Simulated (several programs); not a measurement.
**What each method gives for CaO (honeycomb monolayer)**

A free-standing honeycomb monolayer of CaO, relaxed with r2SCAN in the unnamed code, was computed with several methods. In-plane lattice: a = 3.760 Å, b = 3.760 Å, γ = 120.0°; thickness between the outer nuclei 0.00 Å. Ca is surrounded by 3 O at 2.17 Å; O is surrounded by 3 Ca at 2.17 Å. No spin polarisation. The prototype was imposed, so other structures may be more stable.

```
CELL_PARAMETERS angstrom
3.76040 0.00000 0.00000
-1.88020 3.25661 0.00000
0.00000 0.00000 24.60000
ATOMIC_POSITIONS crystal
Ca 0.33333 0.66667 0.33333
O 0.66667 0.33333 0.33333
```
The sheet repeats along a and b alone.

Gaps and times are for a single point on this cell. Times are rough, from shared hosts (AMD EPYC 7R13 Processor; Intel Xeon Platinum 8559C; NVIDIA H100 80GB HBM3). Each method has its own mesh and cell size. A dagger marks a closed or tiny gap in a crystal that DFT finds insulating: a failure of the method or a wrong SCF state. PM6 (MOPAC), PM7 (MOPAC), GFN1-xTB (tblite), GFN2-xTB (tblite) treat a cluster of cells at its zone centre, which samples few k points: where these miss a band edge, the gap comes out too large for that reason alone. Gaps from k meshes are read at a limited set of points (mesh, symmetry points, PBE's band edges), so each method's own least gap may be somewhat smaller. xTB and the PM methods were fitted mostly to molecules, and can miss a solid's gap by electronvolts. Minimal bases can be far off for gaps. Times of the plane-wave ladder aren't listed, since it ran on unlike processors and cards. GLLB-SC's gap includes the derivative discontinuity. d marks a direct gap, i an indirect one (no mark: not told apart), a dash a value that wasn't computed or didn't pass its checks.

| method | kind | gap (eV) | atoms computed | processor time |
| --- | --- | --- | --- | --- |
| PM6 (MOPAC) | semi-empirical | 9.09 | cluster | – |
| PM7 (MOPAC) | semi-empirical | 4.84 | cluster | – |
| GFN1-xTB (tblite) | tight binding | 1.02 | cluster | – |
| GFN2-xTB (tblite) | tight binding | 0.23† | cluster | – |
| light PBE (260 eV and a coarse mesh) | light plane-wave | 2.51 i | 2 | 2.7 s |
| PBE | semilocal | 2.57 i | 2 | – |
| LDA | semilocal | 2.66 i | 2 | – |
| PBE/single zeta (GPAW) | small basis | 3.07 i | 2 | – |
| PBE0 | hybrid | 4.55 i | 2 | – |
| HSE06 | hybrid | 3.83 i | 2 | – |
| r2SCAN | semilocal | 3.10 i | 2 | – |
| r2SCAN0 | hybrid | 4.90 i | 2 | – |
| Hartree-Fock | exact exchange | 9.35 d | 2 | – |
| GLLB-SC (GPAW) | model potential | 7.21 | 2 | – |

Against HSE06 (3.83 eV) and with closed or daggered gaps left aside, the nearest gap at the points sampled is that of PBE0 (+0.72 eV) and the farthest that of Hartree-Fock (+5.52 eV). HSE06 is only a yardstick of convenience, and nearness to it can be luck.
